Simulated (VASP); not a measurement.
Runs of VASP 6.6.1 on LiAlH4. Symmetry: P4/mmm, No. 123, tetragonal system. The conventional cell has a = 3.322 Å, b = 3.322 Å, c = 5.775 Å, α = 90.00°, β = 90.00°, γ = 90.00°. Around Li (site symmetry 4/mmm) lie 8 H at 2.61 Å. Around Al (site symmetry 4/mmm) lie 6 H at 1.66 to 1.75 Å. H (site symmetry 4mm) has 1 Al at 1.75 Å as nearest neighbours. H (site symmetry mmm) has 2 Al at 1.66 Å as nearest neighbours. The cell was built by a generator and needn't be a form met in nature.

| level | potentials or basis | gap on the mesh (eV) | pressure (GPa) | relaxed volume (Å³/atom) | largest force (eV/Å) |
| --- | --- | --- | --- | --- | --- |
| PW91 | VASP PAW PBE potentials, release 64 (Li_sv, Al, H) | 1.88 | 0.0 | (a) | - |
| RPBE | VASP PAW PBE potentials, release 64 (Li_sv, Al, H) | 2.07 | 0.0 | 10.85 | 0.01 |
| rev-vdW-DF2 | VASP PAW PBE potentials, release 64 (Li_sv, Al, H) | 1.91 | 0.0 | 10.52 | 0.01 |
| LDA | VASP PAW LDA potentials, release 64 (Li_sv, Al, H) | (b) | 0.0 | 10.14 | - |
| vdW-DF-cx | VASP PAW PBE potentials, release 64 (Li_sv, Al, H) | 1.87 | 0.0 | 10.52 | - |

Alike in all rows: task relaxation of cell and atoms; no spin polarisation; cell relaxed; k mesh 6 × 6 × 4; cutoff (eV) 600; smearing fermi-dirac 0.05 eV.

Task: Estimate the missing entries.

Result: (a) 10.54; (b) 1.36.

Caveats: the cutoff is under 1.25 times the usual one of these potentials, so pressure, stress and relaxed cells hold a basis-set (Pulay) error; the PAW data sets were made with another functional, which shifts forces and pressure a little (some runs).

A k mesh can miss the band edges.

Runs at the PBE level aren't shown here.

Wall times with 6 atoms in the input: PW91 cell relaxation, 38 s; LDA cell relaxation, 40 s; RPBE cell relaxation, 43 s; rev-vdW-DF2 cell relaxation, 90 s; vdW-DF-cx cell relaxation, 96 s. They ran on one MPI rank of Intel Xeon Platinum 8488C (Sapphire Rapids). Launch command: `mpirun -np 1 vasp_std > vasp.out`. This isn't a like-for-like benchmark. The hosts were shared, so the times are rough.
